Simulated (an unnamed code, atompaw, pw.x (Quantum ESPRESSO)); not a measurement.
## Equation-of-state test of one PAW (atompaw) potential (Zn (Z = 30))

* Element: Zn
* Generator: atompaw 4.2.0.5
* Type: PAW
* Functional: LDA (PW92)
* Relativity: scalar-relativistic
* Frozen core: [Ar]
* Valence charge: 12
* Reference configuration: 3d10 4s1.75 4p0.25
* Partial waves: 4s (bound); 4s channel at 0.5 Ry; 4p (bound); 4p channel at 2.4 Ry; 3d (bound); 3d channel at -0.64 Ry
* Local potential: bessel scheme, radius 2.80 bohr
* Core correction: smooth core density matched at 2.40 bohr
* Augmentation charge: sinc compensation charge, radius 3.00 bohr; PAW radius 3.00 bohr; waves and projectors: bloechl

Atomic tests: cutoffs needed: 21 Ry and 30 Ry (the cutoffs (Ry, on a coarse ladder) from which the occupation-weighted sum of valence levels, in a spherical-Bessel basis at the reference potential, stays within 10 and 1 mRy of its value at 400 Ry); ghost test: no extra level below or beside the all-electron valence levels (s, p, d, f tested) (spherical-Bessel basis up to 400 Ry, 20 bohr box); lowest eigenvalue of the overlap operator: 0.42 (s channel).

Crystal test: fcc Zn in pw.x 7.5, no spin, 15³ k-points, Fermi–Dirac smearing 0.01 Ry, cutoffs 40/400 Ry. The reference is all-electron LAPW (unnamed code) with the same functional, mesh and smearing; V0 and B0 come from Birch–Murnaghan fits to the pressures at five volumes. Errors are pseudo minus all-electron; Δ is the rms difference of the E(V) curves that follow from these fits, minima aligned, over ±6 % about the mean V0. Mesh and smearing are coarse, so the numbers serve the comparison and aren't converged zero-temperature values; the lattice is a test structure that the element need not adopt.

All-electron: a0 = 3.782 Å (V0 = 13.53 Å³/atom), B0 = 99.4 GPa.

Q: How far does the potential miss the all-electron equation of state?

A: mean pressure error (GPa): +42.23. The pressure does not cross zero within the volumes sampled, so no fit is given. The largest radius (3.00 bohr) exceeds half the bond length (2.53 bohr), so the spheres overlap, which is one possible source of error among others. This is a poor potential for the solid.

```json
{"V (Å³/atom)": "12.857", "P all-electron (GPa)": "5.75", "P pseudo (GPa)": "67.44"}
{"V (Å³/atom)": "13.196", "P all-electron (GPa)": "2.62", "P pseudo (GPa)": "52.63"}
{"V (Å³/atom)": "13.534", "P all-electron (GPa)": "-0.06", "P pseudo (GPa)": "40.40"}
{"V (Å³/atom)": "13.872", "P all-electron (GPa)": "-2.36", "P pseudo (GPa)": "30.30"}
{"V (Å³/atom)": "14.211", "P all-electron (GPa)": "-4.32", "P pseudo (GPa)": "21.98"}
```

Q: At the middle volume, how do free energy and pressure move when the wave cutoff is lowered (ecutrho held at 400 Ry)?

A:

```
cutoff (Ry)  shift of F (meV/atom)  shift of P (GPa)
         18                 +612.9            -20.52
         24                  +76.9             -3.74
         32                   +6.7             -0.37
```

The run at the middle volume (120 k-points, 8 iterations) took about 12 s on one core of a shared host (Intel(R) Xeon(R) Platinum 8488C, 192 threads, 1488 GiB, load 49).
